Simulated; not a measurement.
Is this BeZnSe₂ structure stable?

The structure comes from a generated guess, relaxed at this level; another structure or a mixture of phases may lie lower.

These are results of an electronic-structure code, DFT PBE, scalar-relativistic, plane waves, PAW, not measurements. Cutoff 420 eV, Γ-centred 8×8×6 mesh (4-atom cell), Gaussian smearing of 0.02 eV, no spin polarisation.

```yaml
crystal:
  lattice:
    - [3.83720, 0.00000, 0.00000]
    - [0.00000, 3.83720, 0.00000]
    - [0.00000, 0.00000, 5.51592]
  atoms:
    - { symbol: Be, position: [0.00000, 0.00000, 0.00000] }
    - { symbol: Zn, position: [0.50000, 0.50000, 0.50000] }
    - { symbol: Se, position: [0.00000, 0.50000, 0.77716] }
    - { symbol: Se, position: [0.50000, 0.00000, 0.22284] }
```

The zero of energy is the elements' standard structures at the same level; no fitted shifts are applied.

Question: These tests were run: energy against the elements; phonons on a 2×2×1 q mesh; elastic tensor. What do they show?

Answer:

```csv
test,result
energy against the elements,−0.725 eV/atom
phonons on a 2×2×1 q mesh,"no imaginary mode on the mesh, but the interpolation dips to 11i cm⁻¹ between its points"
elastic tensor,least eigenvalue 25 GPa
```

It fails none of these tests outright. Whether a mixture of other phases lies lower isn't tested here. Undecided within the accuracy: phonons on a 2×2×1 q mesh.

The reference form of Se is held partly by dispersion forces, which this level lacks. The run for the phonons used an 8×8×6 k mesh. The run for the elastic tensor used an 8×8×6 k mesh.

Wall-clock times, where recorded: PBE single point (4 atoms), 4.4 s; PBE cell relaxation (2 runs, 4 atoms), 30 to 55 s each; PBE phonon run, 21 min; PBE elastic-constant run (4 atoms), 26 min. They ran on one thread of AMD EPYC 7R43 (Zen 3). Launch command: `dft run input.yaml --threads 1 --pin off --max-ram 2560MiB --backend cpu --events-out ev --progress --plain --runs-dir out`. This isn't a like-for-like benchmark. The hosts were shared with other jobs. The program was a development build.
